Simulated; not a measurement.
Method: DFT PBE, scalar-relativistic, plane waves, PAW. All cells share a 420 eV cutoff and Γ-centred k meshes spaced at most about 0.3 Å⁻¹ (about 0.25 or finer for metals, 2π included). No spin polarisation.

Each guess is relaxed in cell and atoms at zero pressure, on a coarse mesh first where it starts far from rest and then on a converged one. The steps can't lower the symmetry of the start, but it can rise. Energies are static (0 K, no zero-point motion).

Two unrelaxed guesses for ZrF:

Guess 1.

```yaml
crystal:
  lattice:
    - [1.33198, 0.76902, 4.30711]
    - [-1.33198, 0.76902, 4.30711]
    - [0.00000, -1.53804, 4.30711]
  atoms:
    - { symbol: Zr, position: [0.50000, 0.50000, 0.50000] }
    - { symbol: F, position: [0.00000, 0.00000, 0.00000] }
```

Guess 2.

```yaml
crystal:
  lattice:
    - [3.23183, 0.00000, 0.00000]
    - [0.00000, 3.23183, 0.00000]
    - [0.00000, 0.00000, 3.23183]
  atoms:
    - { symbol: Zr, position: [0.50000, 0.50000, 0.50000] }
    - { symbol: F, position: [0.00000, 0.00000, 0.00000] }
```

Question: Do they relax into the same structure? If not, which is lower?

Answer: No. Guess 1 ends lower, by 0.49 eV/atom. Guess 1: R-3m at 13.2 Å³/atom → R-3m at 15.1 Å³/atom; Guess 2: Pm-3m at 16.9 Å³/atom → Pm-3m (caesium chloride type) at 15.2 Å³/atom. Counting F atoms around Zr (those within 1.25 times the shortest such distance or 1.15 times the sum of covalent radii), the end of guess 1 has Zr 6 and the end of guess 2 has Zr 8. End of guess 1. Conventional cell: a = 3.022 Å, c = 11.466 Å. Around Zr lie 6 F at 2.59 Å and 6 Zr at 3.02 Å; F is surrounded by 6 Zr at 2.59 Å and 6 F at 3.02 Å. End of guess 2. Conventional cell: a = 3.124 Å. Around Zr lie 8 F at 2.71 Å and 6 Zr at 3.12 Å; around F lie 8 Zr at 2.71 Å and 6 F at 3.12 Å.

Ends held by symmetry can be saddle points. Neither end is the lowest form computed: that has the litharge type, space group P4/nmm (No. 129) and lies 0.69 eV/atom below the better end. In R-3m, Pm-3m an odd number of electrons in the primitive cell allows no gap without spin; a larger cell or a magnetic state could open one. A magnetic state wasn't ruled out in cells without spin, among them R-3m, Pm-3m. Some candidate types were left out of the draw beforehand, so a known form may be missing.
